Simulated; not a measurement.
Crystal: Lu2Se3.

```xyz
5
Lattice="4.0506 0.0000 0.0000 -2.0253 3.5079 0.0000 0.0000 0.0000 10.6052" Properties=species:S:1:pos:R:3 pbc="T T T"
Lu    2.0253    1.1693    1.8579
Lu    0.0000    2.3386    8.7473
Se    2.0253    1.1693    7.3811
Se    0.0000    2.3386    3.2241
Se    0.0000    0.0000    0.0000
```

The cell was built by a generator and needn't be a form met in nature.

Base run:

```yaml
Program: an electronic-structure code
Functional: BLYP
Potentials_or_basis: built-in PAW
Cutoff: 420 eV
Density_cutoff: 1680 eV
k_mesh: 6 × 6 × 3
Occupations: fermi-dirac, width 0.05 eV
Spin: no spin polarisation
```

Its results: band gap on the k mesh 2.02 eV, indirect (least direct gap 2.65 eV); pressure 2.5 GPa; largest force 0.174 eV/Å.

Question: The run is repeated on the same cell with these changes: functional from BLYP to r2SCAN; cutoff from 420 eV to 500 eV; density cutoff from 1680 eV to 2000 eV. What comes out?

Answer: Band gap on the k mesh 2.35 eV, indirect (least direct gap 3.04 eV); pressure -1.0 GPa; largest force 0.192 eV/Å.

r2SCAN gives the wider gap, since meta-GGAs in the generalised Kohn-Sham scheme recover part of the derivative discontinuity.

Caveats: spin-orbit coupling is left out, which moves the levels of the heavy elements; the PAW data sets come from PBE, with cores solved anew for the run's functional, which leaves a small shift of forces and pressure; the potentials were made for another functional, which shifts forces and pressure (some runs); this functional lacks dispersion, which binds the layers, so the pressure and a relaxed spacing across them are unreliable (some runs).

Not every run made on this cell is shown here.

Wall times with 5 atoms in the input: BLYP band structure, 53 s; r2SCAN band structure, 56 s. They ran on 2 threads of Arm Neoverse N1. Launch command: `dft run input.yaml --threads 2 --pin off --max-ram 5632MiB --backend cpu --events-out ev --progress --plain --runs-dir out`. The times give a sense of scale, and aren't a controlled comparison. The hosts were shared with other jobs. The program was a development build.
